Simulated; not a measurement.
HfZr4Ge3 polymorphs, one row open

Theory: DFT PBE, scalar-relativistic, plane waves, PAW. Settings: cutoff 420 eV, Γ-centred meshes spaced at most about 0.3 Å⁻¹, and about 0.25 Å⁻¹ or finer for metals (2π included), Gaussian smearing. No spin polarisation.

Temperature and zero-point effects are left out. Rows are sorted by volume; energies count from the lowest form computed. Coordination counts Ge atoms around Hf and Zr (those within 1.25 times the shortest such distance or 1.15 times the sum of covalent radii; a plus sign parts nearer from farther groups; a slash parts the counts of unlike sites).

```tsv
row	form	source	atoms	coordination	V (Å³/atom)	gap on mesh (eV)	ΔE (meV/atom)
1	I4/mcm	invented	16	Hf 4, Zr 6	19.6	0	39
2	I4/mcm	invented	16	Hf 4+2, Zr 5	19.7	0	?
3	P-6c2	invented	16	Hf 6, Zr 5/6	19.8	0	0
4	P6_322	invented	16	Hf 6, Zr 5/6	19.8	0	0
5	P-31m	invented	16	Hf 6, Zr 5/6	19.8	0	0
```

The cell of row 2:

```cif
data_structure
_symmetry_space_group_name_H-M 'I4/mcm'
_symmetry_Int_Tables_number 140
_cell_length_a 7.0814
_cell_length_b 7.0814
_cell_length_c 12.6004
_cell_angle_alpha 90.000
_cell_angle_beta 90.000
_cell_angle_gamma 90.000
_cell_volume 631.87
loop_
_atom_site_label
_atom_site_type_symbol
_atom_site_symmetry_multiplicity
_atom_site_Wyckoff_symbol
_atom_site_fract_x
_atom_site_fract_y
_atom_site_fract_z
_atom_site_occupancy
Zr1 Zr 16 l 0.83900 0.33900 0.15089 1
Hf1 Hf 4 c 0.50000 0.50000 0.00000 1
Ge1 Ge 8 h 0.13709 0.36291 0.00000 1
Ge2 Ge 4 a 0.50000 0.50000 0.25000 1
```

Problem. Estimate the missing energy, and say where the row ranks.

Solution. 53 meV/atom, which puts it above row 1, the highest in the table. Counting Ge atoms around Hf and Zr, row 2 has Hf 4+2, Zr 5 and the lowest form (row 4) has Hf 6, Zr 5/6.

An observed structure of this formula, if there is one, may be missing.

For metals, differences of a few meV/atom aren't resolved. Spin–orbit coupling, which can matter for Hf, is left out. Cells relaxed within their symmetry can be saddle points. Some candidate types were left out of the draw beforehand, so a known form may be missing.
